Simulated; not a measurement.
Mg started at a second open point in rocksalt MgO, 65 atoms, charge +2

All numbers come from an electronic-structure code (PAW, plane waves, no spin–orbit coupling) at the single k point (¼, ¼, ¼) without its symmetry partners. The atoms were relaxed with PBEsol in a fixed cell; other functionals are single points on those atoms unless said otherwise. The valence top and gap of the host come from its small cell on a dense mesh, with the band extrema sought between the mesh points, lined up by the mean potential, PBEsol gap 4.62 eV, HSE06 gap 6.46 eV. The charge correction uses an assumed dielectric constant of 9.8.

Relaxed structure:

```
O Mg
1.0
     8.42881    0.00000    0.00000
     0.00000    8.42881    0.00000
     0.00000    0.00000    8.42881
O Mg
32 33
Cartesian
  2.0984 0.0101 0.0078
  2.1166 8.3873 4.2289
  2.1170 4.2305 8.3869
  2.1167 4.2297 4.2248
  6.3213 0.0057 0.0037
  6.3257 0.0101 4.2099
  6.3255 4.2116 0.0079
  6.2734 4.2303 4.2289
  8.4137 2.0981 8.3867
  8.4165 2.1018 4.2245
  0.0037 6.3187 0.0079
  8.4137 6.3695 4.2292
  4.2056 2.1170 0.0078
  4.2565 2.0983 4.2293
  4.2099 6.3231 0.0041
  4.2060 6.3195 4.2099
  8.4134 8.3871 2.0963
  0.0038 0.0102 6.3170
  8.4148 4.2288 2.1001
  8.4144 4.2304 6.3677
  4.2058 0.0101 2.1152
  4.2097 0.0060 6.3211
  4.2575 4.2307 2.0963
  4.2056 4.2118 6.3175
  2.1155 2.0994 2.0994
  2.1168 2.0990 6.3679
  2.1173 6.3711 2.0966
  2.0988 6.3190 6.3173
  6.2736 2.0980 2.0964
  6.3258 2.1170 6.3170
  6.3254 6.3191 2.1151
  6.3213 6.3230 6.3213
  8.4211 8.3847 8.3828
  8.4183 8.4182 4.2242
  8.4184 4.2257 8.4171
  8.1673 4.4750 4.4734
  4.2143 0.0015 8.4282
  4.2599 8.3847 4.2213
  4.2598 4.2228 8.3829
  4.2258 4.2263 4.2245
  2.1124 2.1029 8.4173
  2.3627 1.8520 4.4742
  2.1096 6.3733 8.3826
  2.1127 6.3395 4.2246
  6.2712 2.1057 8.3826
  6.3049 2.1029 4.2241
  6.3170 6.3273 8.4280
  6.2714 6.3730 4.2215
  2.1125 8.4186 2.1007
  2.1094 8.3849 6.3714
  2.3647 4.4786 1.8517
  2.1127 4.2262 6.3373
  6.2711 8.3843 2.1037
  6.3170 0.0014 6.3256
  6.3050 4.2260 2.1008
  6.2713 4.2230 6.3712
  8.1673 1.8520 1.8524
  8.4186 2.1031 6.3371
  8.4181 6.3389 2.1011
  8.4215 6.3727 6.3711
  4.2256 2.1030 2.1012
  4.2598 2.1060 6.3712
  4.2607 6.3739 2.1041
  4.2143 6.3276 6.3258
  1.0528 3.1657 3.1610
```

Chemical potentials μ are those of reference phases of the elements at zero temperature by the same functional (the usual solids, diamond for C, grey Sn, and the molecules H2, N2, O2, F2, Cl2, Br2 and S8).

```tsv
functional	E(defect) − E(host) − Σ nμ + q·E_VBM (eV)	monopole (eV)	alignment (eV)	formation energy at E_F = VBM (eV)	moment (μB)	wall time, shared host
PBEsol	-0.18	0.99	0.36	1.17	0 (no spin)	39 s on 8 threads of Neoverse-V1 (relaxation)
HSE06	-2.32	0.99	0.38	-0.95	0 (no spin)	3.5 min on 8 threads of Neoverse-V1
```

Problem. How does the monopole term follow by hand for this cubic cell?

Solution. q²·α·e²/(4πε₀)/(2εL) with the Madelung constant α = 2.837 and e²/4πε₀ = 14.40 eV·Å: 4 × 2.837 × 14.40 / (2 × 9.8 × 8.429) = 0.99 eV.

HSE06 one-electron levels near the gap (the ten most localised at most), from the host's valence top, not corrected for the charge's images:

| level (eV) | spin | filling | atoms sharing it | element of the atom with most weight |
| --- | --- | --- | --- | --- |
| -0.04 | both | 2.00 | 28.9 | spread |
| -0.04 | both | 2.00 | 28.9 | spread |

All elements are taken at their own reference at once; growth conditions shift these energies, within the limits that competing phases set.

One k point and a cell of this size can leave errors of several tenths of an eV in such numbers.
